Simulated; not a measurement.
Pd, simple cubic: geometry optimisation

These are results of DFT, PBEsol, plane waves (420 eV) with PAW, scalar-relativistic, not measurements. (PAW data from PBE, frozen cores regenerated.)

k-point mesh 12×12×12, Fermi-Dirac smearing 0.1 eV, no spin polarisation. Cell and atoms relax.

Starting structure:

```
CELL_PARAMETERS angstrom
2.51410 0.00000 0.00000
0.00000 2.51410 0.00000
0.00000 0.00000 2.51410
ATOMIC_POSITIONS crystal
Pd 0.00000 0.00000 0.00000
```

Task: The pressure at the start is 10.7 GPa. By how much does the volume change?

Result: From 15.89 to 16.91 Å³ per atom, 6.4 %. The final cell has a = 2.567 Å.

Task: How much energy does the relaxation gain?

Result: 31.9 meV per atom.

Path of the relaxation (the plane waves are chosen anew near the end, which can shift the energy a little):

| step | E − E(final) (meV/atom) | V (Å³/atom) | P (GPa) | max force (eV/Å) |
| --- | --- | --- | --- | --- |
| 0 | 31.91 | 15.891 | 10.74 | 0.000 |
| 1 | 1.90 | 17.153 | -2.04 | 0.000 |
| 2 | 0.28 | 16.939 | -0.26 | 0.000 |
| 3 | 0.25 | 16.908 | 0.01 | 0.000 |
| 4 | 0.00 | 16.908 | -0.01 | 0.000 |

The PBEsol relaxation behind this took 2.4 s of wall time on 2 threads (processor not recorded). The program was a development build.
